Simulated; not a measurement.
A generator proposed this cell of PdPtC6N6.

```cif
data_structure
_symmetry_space_group_name_H-M 'Fm-3m'
_symmetry_Int_Tables_number 225
_cell_length_a 10.2310
_cell_length_b 10.2310
_cell_length_c 10.2310
_cell_angle_alpha 90.000
_cell_angle_beta 90.000
_cell_angle_gamma 90.000
_cell_volume 1070.91
loop_
_atom_site_label
_atom_site_type_symbol
_atom_site_symmetry_multiplicity
_atom_site_Wyckoff_symbol
_atom_site_fract_x
_atom_site_fract_y
_atom_site_fract_z
_atom_site_occupancy
Pd1 Pd 4 a 0.00000 0.00000 0.00000 1
Pt1 Pt 4 b 0.50000 0.00000 0.00000 1
C1 C 24 e 0.18942 0.00000 0.00000 1
N1 N 24 e 0.30378 0.00000 0.00000 1
```

Level of theory: DFT PBE, scalar-relativistic, plane waves, PAW. Cutoff 420 eV; k points 4×4×4 on the computed 14-atom cell (Γ-centred); Gaussian smearing, width 0.10 eV; no spin polarisation.

Energies over the elements count from the elements' standard structures at the same level (N₂ as a molecule), with no fitted energy shifts.

**Question.** What does a single point on this coarse mesh give?

**Answer.** The pressure is 10.1 GPa (it wants to expand), the largest force is 2.85 eV/Å, and the energy is +0.78 eV/atom against the elements. The shortest distance is 1.17 Å.

**Question.** Is it a good guess?

**Answer.** A fair one: relaxing gains about 0.10 eV/atom (the start's value is from the coarse mesh, so the gain is rough) in 11 ionic steps and ends at +0.68 eV/atom on the finer mesh. The symmetry stays Fm-3m (No. 225). The volume per atom grows by 13.5 %, from 19.1 to 21.7 Å³. The shortest distance stays 1.17 Å (C–N). Conventional cell: a = 10.673 Å. Pd is surrounded by 6 C at 2.09 Å; around Pt lie 6 N at 2.08 Å; C is surrounded by 1 N at 1.17 Å and 1 Pd at 2.09 Å; N is surrounded by 1 C at 1.17 Å and 1 Pt at 2.08 Å.

The last run used a 6×6×6 mesh for its 14-atom cell and Gaussian smearing of 0.10 eV. These runs have no spin–orbit coupling, which can matter for Pt. The reference form of C is held partly by dispersion forces, which this level lacks. The relaxation can't lower the symmetry of the start, and the grade says only how near the guess is to its own end. A structure relaxed within its symmetry needn't be a true minimum.

Wall-clock times with 14 atoms in the input, where recorded: PBE single point (3 runs), 2.6 to 21 s each; PBE cell relaxation (2 runs), 12 to 23 s each. They ran on one thread of AMD EPYC 9R45 (Zen 5). Launch command: `dft run input.yaml --threads 1 --pin off --max-ram 2560MiB --backend cpu --events-out ev --progress --plain --runs-dir out`. Each time covers all that its run computed. The hosts were shared, and the program was a development build.
